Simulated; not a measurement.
# HgSe in the rocksalt structure

The computed numbers are results of PBE, scalar-relativistic (no spin polarisation) in a plane-wave PAW code at 420 eV, Γ-centred 10×10×10 mesh, 0.05 eV Gaussian smearing; PAW files: the program's generated set soft_2.

```xyz
2
Lattice="0.0000 2.8950 2.8950 2.8950 0.0000 2.8950 2.8950 2.8950 0.0000" Properties=species:S:1:pos:R:3 pbc="T T T"
Hg    2.8950    2.8950    2.8950
Se    0.0000    0.0000    0.0000
```

The start was a prototype's sites filled with these elements. The Crystallography Open Database lists the compound in space group F-43m, so this is a trial structure.

The geometry was relaxed with PBE and stays fixed; the gap of the first row includes a band path, the others are on their meshes. A negative pressure means that the level wants a smaller cell.

| level | k-mesh | gap (eV) | P (GPa) | rough cost (core-min) |
| --- | --- | --- | --- | --- |
| PBE | 10×10×10 | metal | 0.0 | – |

Problem. What do the gap and the pressure become under PBE with spin–orbit coupling (10×10×10)?

Solution. Gap zero (metallic), pressure -0.5 GPa; cost roughly 27 core-seconds.

Problem. Give the gap and the pressure for LDA (10×10×10).

Solution. Gap zero (metallic), pressure -6.0 GPa; cost roughly 3 core-seconds.

Problem. What do the gap and the pressure become under r²SCAN (10×10×10, 500 eV)?

Solution. Gap zero (metallic), pressure -1.6 GPa; cost of the order of 10 core-seconds.

Problem. Give the gap and the pressure for PBEsol (10×10×10).

Solution. Gap zero (metallic), pressure -4.0 GPa; cost roughly 3 core-seconds.

**Why the levels differ.**

To first order a pressure P at this geometry moves the equilibrium volume by ΔV/V ≈ P/B0, with B0 = 57 GPa from PBE's equation of state: PBE with spin–orbit coupling −0.49/57.4 = −0.9 %, about 24.1 Å³/atom; r²SCAN −1.64/57.4 = −2.9 %, about 23.6 Å³/atom; PBEsol −3.99/57.4 = −7.0 %, about 22.6 Å³/atom; LDA −6.05/57.4 = −10.5 %, about 21.7 Å³/atom (from 24.26). These are estimates, not relaxations, and those over 6 % overshoot where the cell shrinks, since it stiffens.

The pressures rise from LDA over PBEsol to PBE. The gradient terms favour an uneven density and so weaken the binding; PBEsol's are smaller than PBE's, and LDA has none.

Pressures are a third of the stress tensor's trace; costs are rough, on shared cores (Arm Neoverse V1).
